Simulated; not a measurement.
MgSe (wurtzite), relaxed with r2SCAN: 7 runs, each a construction of maximally localised Wannier functions. It is hexagonal, P6_3mc (No. 186); a = 4.223 Å, c = 6.812 Å in the conventional setting, 26.30 Å³ an atom. Mg is surrounded by 4 Se at 2.57–2.58 Å; Se is surrounded by 4 Mg at 2.57–2.58 Å. Note: simulated data, non-magnetic, for a generated structure that need not be the stable one.

```
Mg Se
1.0
     4.22281    0.00000    0.00000
    -2.11140    3.65706    0.00000
     0.00000    0.00000    6.81216
Mg Se
2 2
Direct
  0.33333 0.66667 0.99809
  0.66667 0.33333 0.49809
  0.33333 0.66667 0.37691
  0.66667 0.33333 0.87691
```

Windows count from the top of the filled bands; a dash means that no such window was set (without an outer window there is no disentanglement). Rows marked drawn have settings drawn at random (some not listed).

```csv
functional,SCF mesh,trial orbitals,functions,mesh,window (eV),frozen (eV),settings,Ω total (Å²),Ω invariant (Å²),largest spread (Å²),least projectability,"interpolation miss of the model's filled bands (eV, to the nearest computed level)"
PBE,6×6×4,"Se s, Se p",8,6×6×4,–,–,chosen,12.95,11.26,1.64,0.93,0.022
PBE,6×6×4,"Se s, Se p",8,6×6×2,–,–,chosen,12.59,10.86,1.58,0.93,0.128
PBE,6×6×4,Se p,6,6×6×4,–,–,chosen,13.61,13.45,2.30,0.90,0.020
r2SCAN,6×6×4,Se p,6,6×6×4,–,–,chosen,13.16,13.03,2.22,0.92,0.013
HSE06,6×6×4,"Se s, Se p",8,6×6×4,–,–,chosen,12.54,10.84,1.59,0.94,–
```

Q: Estimate from these rows what the further settings give.
```csv
functional,SCF mesh,trial orbitals,functions,mesh,window (eV),frozen (eV),settings
PBE,6×6×4,Se p,6,3×3×3,–,–,drawn
r2SCAN,6×6×4,"Se s, Se p",8,6×6×4,–,–,chosen
```

A:

| functional | SCF mesh | trial orbitals | functions | mesh | window (eV) | frozen (eV) | settings | Ω total (Å²) | Ω invariant (Å²) | largest spread (Å²) | least projectability | interpolation miss of the model's filled bands (eV, to the nearest computed level) |
| --- | --- | --- | --- | --- | --- | --- | --- | --- | --- | --- | --- | --- |
| PBE | 6×6×4 | Se p | 6 | 3×3×3 | – | – | drawn | 12.21 | 12.03 | 2.19 | 0.91 | 0.240 |
| r2SCAN | 6×6×4 | Se s, Se p | 8 | 6×6×4 | – | – | chosen | 12.55 | 10.81 | 1.59 | 0.95 | 0.015 |

A dash in the last column means that the miss wasn't evaluated.

For Se s, Se p with PBE the spread goes 12.59 Å² (6×6×2), 12.95 Å² (6×6×4): finite differences on a coarse mesh understate it.

The runs are scalar-relativistic, without spin-orbit coupling.

Timing: 7 timed runs behind this (inputs of 4 atoms) took 5.1 s to 3.8 min of wall time each (median 6.3 s), on 4 threads of Arm Neoverse V2. Launch command: `dft run input.yaml --threads 4 --pin off --max-ram 3686MiB --backend cpu --events-out ev --progress --plain --runs-dir out`. The hosts were shared, so the times are rough. The program was a development build.
